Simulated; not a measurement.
# RuN, rocksalt type: two electronic states of one cell

Aim: solve RuN, rocksalt type (a structure type of another compound, with these elements put in) from each of its saved states, at one geometry and mesh, and see which is lowest and how they differ.

Program: an electronic-structure code. Level of theory: DFT, PBE, with U_eff = 2.82 eV on Ru d, plane waves, PAW. These are calculated values, not measurements.

### 1 The structure

It takes space group Fm-3m (No. 225, cubic). Conventional cell: a = 4.329 Å, b = 4.329 Å, c = 4.329 Å, α = 90.00°, β = 90.00°, γ = 90.00°. Around Ru (site symmetry m-3m) lie 6 N at 2.16 Å. N (site symmetry m-3m) has 6 Ru at 2.16 Å as nearest neighbours.

Coordinates:

```
Ru N
1.0
     4.32857    2.16428    2.16428
     2.16428    4.32857    2.16428
     2.16428    2.16428    4.32857
Ru N
2 2
Direct
  0.00000 0.00000 0.00000
  0.50000 0.50000 0.50000
  0.25000 0.25000 0.25000
  0.75000 0.75000 0.75000
```

The states: A, Ru1 up, Ru2 down (collinear spin); B, Ru1 up, Ru2 up (collinear spin). Each run reads its own saved solution as saved_state.

### 2 State A: the run

The input, input.yaml:

```yaml
crystal:
  lattice:
    - [4.32856784, 2.16428392, 2.16428392]
    - [2.16428392, 4.32856784, 2.16428392]
    - [2.16428392, 2.16428392, 4.32856784]
  atoms:
    - { symbol: Ru, position: [0.0, 0.0, 0.0], spin: 5.0 }
    - { symbol: Ru, position: [0.5, 0.5, 0.5], spin: -5.0 }
    - { symbol: "N", position: [0.25, 0.25, 0.25] }
    - { symbol: "N", position: [0.75, 0.75, 0.75] }
kpoints:
  mp_grid: { grid: [7, 7, 7], shift: [0.0, 0.0, 0.0] }
magnetization:
  spin_polarized: true
scf:
  occupations: { method: fermi_dirac }
  lower_state_search: "off"
  max_iter: 200
hamiltonian:
  pseudopotentials: { kind: paw }
  xc: pbe
  hubbard:
    projectors: all-electron-ortho-atomic
    sites: [{ species: Ru, l: d, u_eff: 2.82 }]
basis:
  ecutwfc: 420
  fft_grid_basis: typed
output:
  forces: true
  stress: true
  eigenvalues: true
  bader: true
  populations: true
  elf: true
  write_potential: true
  volumetric_format: npy
  dos:
    e_range: [-12, 8]
    de: 0.05
    projected: { site_lists: { "N": ["N"], Ru: [Ru] } }
checkpoint:
  read: saved_state
```

Log (excerpt; [...] marks lines left out):

```text
Warning: checkpoint.read: basis.xc_grid differs: saved 1, current 2 (points along each axis for each point of the dense box; where the key is left out runs that use forces, runs that use the stress, dielectric runs by a finite field, finite-displacement phonons, runs of [...]
Warning: RAYON_NUM_THREADS=1 ignored (pool sized by the plan → 1); use --threads N
Ru: projections on atomic orbitals take those of the free atom [Ar 3d10] 4s2 4p6 4d7 5s1, of charge +0.00 (hamiltonian.pseudopotentials.projection_atoms); the dataset's partial waves leave at most 8.1e-6 of an orbital's norm unspanned inside its sphere
N: projections on atomic orbitals take those of the free atom [He] 2s2 2p3, of charge +0.00 (hamiltonian.pseudopotentials.projection_atoms); the dataset's partial waves leave at most 9.3e-9 of an orbital's norm unspanned inside its sphere
[...]
Pseudopotentials: kind: paw
Pseudopotential: Ru, paw, valence charge 16, recommended cutoff 420 eV (normal), Ru.paw
Pseudopotential: N, paw, valence charge 5, recommended cutoff 420 eV (normal), N.paw
Functional definition: PBE
[...]
Crystal: 4 atoms, lattice volume = 40.551 Å³
Basis set: ecut = 420 eV, 803 PW (Γ), exchange–correlation on 72×72×72 points (8 copies of the dense FFT grid, shifted against one another)
Bands: 32, of which v1, the nominal top of the filled ones, is band 21 counted from 1 (20 counted from 0)
Symmetry: 12 space group operations
Space group: R-3m (ITA 166), of the structure as read, at distance tolerance 3.4e-5 Å
[...]
SCF converged after 11 iterations
Magnetization: 0.0000 μB (21.0000 up, 21.0000 down)
Absolute magnetization: 1.8485 μB (∫|ρ↑−ρ↓|, with the PAW one-centre terms)
Spin contamination: 0.9257 ħ² per cell (⟨S²⟩ above its minimum at these occupations)
Per-site moments (μB) at R_I (Å): [(0.7095133073031907, 0.892767117), (-0.7095132996089333, 0.892767117), (1.6219891246628032e-7, 0.892767117), (1.6219891260015326e-7, 0.892767117)]
Free energy (F): -12516.872924 eV
[...]
E sigma→0 (E₀):  -12516.839902 eV
Entropy (-TS):   -0.066045 eV (-16.511 meV/atom)
Fermi energy:    19.335757 eV
[...]
--- Forces (eV/Å), atoms counted from 1 ---
  atom   1  Ru    -0.00000000     0.00000000     0.00000000
  atom   2  Ru     0.00000000     0.00000000    -0.00000000
  atom   3  N      0.00000009     0.00000009     0.00000009
  atom   4  N     -0.00000009    -0.00000009    -0.00000009
[...]
--- Stress (GPa, compression-positive) ---
        3.966270       1.659246       1.659246
        1.659246       3.966270       1.659246
        1.659246       1.659246       3.966270
  P = ⅓ Tr σ = 3.9663 GPa (39.663 kbar)
--- Band table (eV; the first three rows and the last of 88) ---
[...]
Occupation matrices written to <dir>
--- Löwdin populations: 4 sites ---
  site symbol       q [e]    m [muB]
     0     Ru     15.2368     0.8921
     1     Ru     15.2368    -0.8921
     2      N      5.7051     0.0000
     3      N      5.7051     0.0000
  spilling = 0.002768 (of n_electrons = 42.000000)
--- Bader charges: 4 sites ---
  site symbol  charge [e]  shift [e]    m [muB]
     0     Ru      1.1496     0.0028     0.8795
     1     Ru      1.1496     0.0028    -0.8795
     2      N     -1.1496     0.0028     0.0000
     3      N     -1.1496     0.0028     0.0000
  estimated error of the sums over rays = 5.5e-4 e
```

Wall time 26 s (1 thread of an x86-64 CPU, shared host); peak memory 0.51 GiB.

### 3 State A: levels and charges

Counts of states in windows (eV from the Fermi level; tetrahedra), total and projected:

```
from    to  total    up  down   N p  Ru d
-8.0  -7.0   1.72  0.86  0.86  0.81  0.72
-7.0  -6.0   3.62  1.81  1.81  1.70  1.74
-6.0  -5.0   4.50  2.25  2.25  2.16  2.25
-5.0  -4.0   1.73  0.86  0.86  0.83  0.87
-4.0  -3.0   1.10  0.55  0.55  0.42  0.65
-3.0  -2.0   1.89  0.95  0.95  0.49  1.36
-2.0  -1.0   3.92  1.97  1.97  0.69  3.15
-1.0   0.0   3.36  1.68  1.68  0.92  2.33
 0.0   1.0   2.04  1.02  1.02  0.40  1.57
 1.0   2.0   2.33  1.17  1.17  0.55  1.58
 2.0   3.0   1.92  0.96  0.96  0.47  1.12
 3.0   4.0   1.78  0.89  0.89  0.65  0.94
 4.0   5.0   1.83  0.92  0.92  0.80  0.91
```

By element, from the tables in the log (a charge is positive for electrons lost):

```
element  atoms  Bader charge (e)  Bader volume (Å³)  Löwdin charge (e)  Bader moment, size (μB)
     Ru      2             +1.15               11.6              +0.76                     0.88
      N      2             -1.15                8.7              -0.71                     0.00
```

Löwdin charges rest on a small set of atomic orbitals that misses 0.3 % of the electrons, so they need not add up to the cell's charge and can differ from Bader's even in sign.

Occupation eigenvalues of the Hubbard shells:

| atom | shell | spin | eigenvalues |
| --- | --- | --- | --- |
| Ru1 | d | up | 0.47 0.47 0.96 0.96 0.98 |
| Ru1 | d | down | 0.28 0.42 0.42 0.92 0.92 |
| Ru2 | d | up | 0.28 0.42 0.42 0.92 0.92 |
| Ru2 | d | down | 0.47 0.47 0.96 0.96 0.98 |

The main site moments: Ru1 up, Ru2 down.

### 4 State B: the run

input.yaml, as its differences from that of step 2:

```diff
@@ -7,7 +7,16 @@
     - { symbol: Ru, position: [0.0, 0.0, 0.0], spin: 5.0 }
-    - { symbol: Ru, position: [0.5, 0.5, 0.5], spin: -5.0 }
+    - { symbol: Ru, position: [0.5, 0.5, 0.5], spin: 5.0 }
     - { symbol: "N", position: [0.25, 0.25, 0.25] }
     - { symbol: "N", position: [0.75, 0.75, 0.75] }
+  symmetry: { detect: false, time_reversal: true }
 kpoints:
   mp_grid: { grid: [7, 7, 7], shift: [0.0, 0.0, 0.0] }
+  band_path:
+    path:
+      - [1.125, 1.125, 0.75]
+      - [0.0, 0.0, 0.0]
+      - [1.0, 1.0, 1.0]
+      - [1.0, 1.25, 0.75]
+      - [0.5, 1.0, 0.5]
+    npoints: 13
 magnetization:
```

Log (excerpt; [...] marks lines left out):

```text
Warning: checkpoint.read: basis.xc_grid differs: saved 1, current 2 (points along each axis for each point of the dense box; where the key is left out runs that use forces, runs that use the stress, dielectric runs by a finite field, finite-displacement phonons, runs of [...]
Warning: RAYON_NUM_THREADS=1 ignored (pool sized by the plan → 1); use --threads N
Ru: projections on atomic orbitals take those of the free atom [Ar 3d10] 4s2 4p6 4d7 5s1, of charge +0.00 (hamiltonian.pseudopotentials.projection_atoms); the dataset's partial waves leave at most 8.1e-6 of an orbital's norm unspanned inside its sphere
N: projections on atomic orbitals take those of the free atom [He] 2s2 2p3, of charge +0.00 (hamiltonian.pseudopotentials.projection_atoms); the dataset's partial waves leave at most 9.3e-9 of an orbital's norm unspanned inside its sphere
[...]
[... 2 set-up lines as earlier in the session ...]
[...]
Fermi energy:    19.369117 eV
[...]
--- Forces (eV/Å), atoms counted from 1 ---
  atom   1  Ru     0.00000001     0.00000001     0.00000001
  atom   2  Ru    -0.00000000    -0.00000000    -0.00000000
  atom   3  N     -0.04007916    -0.04008723    -0.04008432
  atom   4  N      0.04007917     0.04008723     0.04008431
[...]
--- Stress (GPa, compression-positive) ---
        0.142164       1.122649       1.122681
        1.122648       0.142366       1.122580
        1.122681       1.122580       0.142289
  P = ⅓ Tr σ = 0.1423 GPa (1.423 kbar)
--- Band table (eV; the first three rows and the last of 344) ---
[...]
Occupation matrices written to <dir>
--- Löwdin populations: 4 sites ---
  site symbol       q [e]    m [muB]
     0     Ru     15.2819     0.9231
     1     Ru     15.2326     1.0229
     2      N      5.6851     0.2051
     3      N      5.6851     0.2051
  spilling = 0.002744 (of n_electrons = 42.000000)
--- Bader charges: 4 sites ---
  site symbol  charge [e]  shift [e]    m [muB]
     0     Ru      1.1187     0.0028     0.9432
     1     Ru      1.1580     0.0028     1.0344
     2      N     -1.1383     0.0028     0.1885
     3      N     -1.1383     0.0028     0.1885
  estimated error of the sums over rays = 5.3e-4 e
```

Run time: 60 s. Hardware: 1 thread of an x86-64 CPU, shared host; peak memory 0.81 GiB.

### 5 State B: levels and charges

States per cell by energy window, from dos.tsv and pdos.tsv (tetrahedra; eV from the Fermi level):

| from | to | total | up | down | N p | Ru d |
| --- | --- | --- | --- | --- | --- | --- |
| -8.0 | -7.0 | 1.68 | 0.88 | 0.79 | 0.82 | 0.68 |
| -7.0 | -6.0 | 3.59 | 2.61 | 0.98 | 1.68 | 1.73 |
| -6.0 | -5.0 | 4.53 | 1.66 | 2.87 | 2.26 | 2.18 |
| -5.0 | -4.0 | 1.65 | 0.58 | 1.06 | 0.79 | 0.83 |
| -4.0 | -3.0 | 1.19 | 0.89 | 0.30 | 0.42 | 0.74 |
| -3.0 | -2.0 | 2.15 | 1.44 | 0.71 | 0.50 | 1.60 |
| -2.0 | -1.0 | 3.34 | 2.14 | 1.20 | 0.59 | 2.67 |
| -1.0 | 0.0 | 3.33 | 1.58 | 1.75 | 0.81 | 2.42 |
| 0.0 | 1.0 | 2.93 | 0.58 | 2.34 | 0.64 | 2.18 |
| 1.0 | 2.0 | 1.88 | 0.89 | 0.99 | 0.46 | 1.21 |
| 2.0 | 3.0 | 2.14 | 1.13 | 1.00 | 0.56 | 1.23 |
| 3.0 | 4.0 | 1.73 | 0.80 | 0.93 | 0.66 | 0.90 |
| 4.0 | 5.0 | 1.48 | 0.50 | 0.98 | 0.65 | 0.73 |

Gathered by element (positive charge: electrons given up):

| element | atoms | Bader charge (e) | Bader volume (Å³) | Löwdin charge (e) | Bader moment, size (μB) |
| --- | --- | --- | --- | --- | --- |
| Ru | 2 | +1.12 to +1.16 | 11.5 to 11.6 | +0.72 to +0.77 | 0.94 to 1.03 |
| N | 2 | -1.14 | 8.7 | -0.69 | 0.19 |

Löwdin charges rest on a small set of atomic orbitals that misses 0.3 % of the electrons, so they need not add up to the cell's charge and can differ from Bader's even in sign.

Eigenvalues of the corrected shells' occupation matrices:

```
atom  shell  spin               eigenvalues
 Ru1      d    up  0.46 0.46 0.98 0.99 0.99
 Ru1      d  down  0.44 0.44 0.62 0.62 0.86
 Ru2      d    up  0.47 0.47 0.99 0.99 0.99
 Ru2      d  down  0.35 0.44 0.44 0.84 0.84
```

The main site moments: Ru1 up, Ru2 up.

### 6 Results

```
state  free energy (meV/atom)  largest site moment (μB)  size of the net moment (μB/cell)  gap (eV)  pressure (GPa)  largest force (eV/Å)  SCF cycles
    A                    22.5                      0.88                              0.00     metal             4.0                  0.00          11
    B                     0.0                      1.03                              2.35     metal             0.1                  0.07          11
```

State B lies lowest, 22.5 meV per atom under state A. At the same volume their pressures differ by 3.8 GPa. Every run converged, so convergence alone does not show that a state is the lowest.

Caveats: the k mesh is coarse if the cell is a metal.
